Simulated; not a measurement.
Method: DFT PBE, scalar-relativistic, plane waves, PAW. All cells share a 420 eV cutoff and Γ-centred k meshes spaced at most about 0.3 Å⁻¹ (about 0.25 or finer for metals, 2π included). No spin polarisation.

These are static total energies at zero pressure.

Compare these two cells of Zr2SiC2, each relaxed at this level.

1. Space group P-3m1 (No. 164), trigonal, a = 3.790 Å, c = 6.676 Å. Zr is surrounded by 3 C at 2.21 Å and 3 Si at 2.75 Å; Si is surrounded by 2 C at 1.98 Å and 6 Zr at 2.75 Å; C is surrounded by 1 Si at 1.98 Å and 3 Zr at 2.21 Å.

2. Space group I4/mmm (No. 139), tetragonal, a = 4.602 Å, c = 7.353 Å. Zr is surrounded by 4 C at 2.30 Å and 4 Si at 2.95 Å; Si is surrounded by 2 C at 1.90 Å and 8 Zr at 2.95 Å; C is surrounded by 1 Si at 1.90 Å and 4 Zr at 2.30 Å.

Task: Which is lower in energy, and by how much?

Result: Cell 2 is lower, by 0.32 eV/atom. Cell 1 has space group P-3m1 (No. 164), 16.6 Å³/atom and no gap on its mesh; cell 2 has space group I4/mmm (No. 139), 15.6 Å³/atom and no gap. Counting C atoms around Si and Zr (those within 1.25 times the shortest such distance or 1.15 times the sum of covalent radii), cell 1 has Zr 3, Si 2 and cell 2 has Zr 4, Si 2. The denser one is the lower, and pressure would at first widen the difference. Both come from invented guesses. Shaken at random and relaxed again, cell 1 falls into a cell with space group P1 (No. 1), 0.46 eV/atom lower and the lowest form computed, so it is a saddle point or a shallow minimum.

Cells without such a test can be saddle points. Some candidate types were left out of the draw beforehand, so a known form may be missing.
